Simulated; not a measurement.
# TePt: relaxation of cell and atoms with r2SCAN

TePt:

```xyz
2
Lattice="3.9549 0.0000 0.0000 -1.9774 3.4250 0.0000 0.0000 0.0000 3.8598" Properties=species:S:1:pos:R:3 pbc="T T T"
Pt    0.0000    0.0000    0.0000
Te    1.9774    1.1417    1.9299
```

Measurements of this composition are mostly on another form, of space group No. 166.

| Quantity | Value |
| --- | --- |
| Program | unnamed code |
| Task | relaxation of cell and atoms |
| Functional | r2SCAN |
| Potentials or basis | built-in PAW |
| Cutoff | 500 eV (not typed: the program's choice for these potentials) |
| k mesh | 8 × 8 × 7 |
| Occupations | fermi-dirac, width 0.05 eV |
| Spin | no spin polarisation |
| Target pressure | 5 GPa |
| Target pressure (GPa) | 5 |

| Property | Result |
| --- | --- |
| Relaxed volume | 21.28 Å³/atom |
| Relaxed cell | a = 3.751 Å, b = 3.751 Å, c = 3.493 Å, α = 90.00°, β = 90.00°, γ = 120.00° |
| Space group after relaxing (to 0.05 Å) | P-6m2 (No. 187) |
| Energy change on relaxing (the enthalpy is what falls) | -203.7 meV/atom |
| Ionic steps | 7 |
| Pressure after relaxing | 5.0 GPa |
| Band gap on the k mesh | none (metal or under the smearing width) |

The path:
```
step  energy change (eV)  largest force (eV/Å)  volume (Å³)
   1              0.0000                0.0000        52.28
   2             -0.3876                0.0000        46.13
   3             -0.3433                0.0000        41.13
   4             -0.4140                0.0000        42.75
   5             -0.4089                0.0000        42.57
   6             -0.4087                0.0000        42.56
   7             -0.4075                0.0000        42.56
```

Final structure:
```
Pt Te
1.0
     3.75090    0.00000    0.00000
    -1.87545    3.24838    0.00000
     0.00000    0.00000    3.49292
Pt Te
1 1
Cartesian
  0.0000 0.0000 0.0000
  1.8755 1.0828 1.7465
```

Levels at points of the mesh, in eV from the Fermi level:
| k point | band 13 | band 14 | band 15 | band 16 | band 17 | band 18 | band 19 | band 20 | band 21 |
| --- | --- | --- | --- | --- | --- | --- | --- | --- | --- |
| (0.00, 0.00, 0.00) | -4.64 | -3.05 | -3.05 | -1.56 | 1.14 | 1.14 | 1.90 | 6.30 | 6.71 |
| (0.00, -0.50, 0.00) | -4.33 | -3.48 | -3.17 | -2.34 | -1.87 | 2.21 | 3.28 | 6.34 | 8.58 |

It took 35 s on 2 threads of Arm Neoverse V2 (shared host), peak memory 0.48 GiB.

Caveat: the volume moved by over 15 %; the plane-wave basis is chosen anew once the cell has moved, so the energies of steps on either side of that aren't comparable; the PAW data sets come from PBE, with cores solved anew for the run's functional, which leaves a small shift of forces and pressure. The run has no spin-orbit coupling, so splittings on Pt, Te are missing.
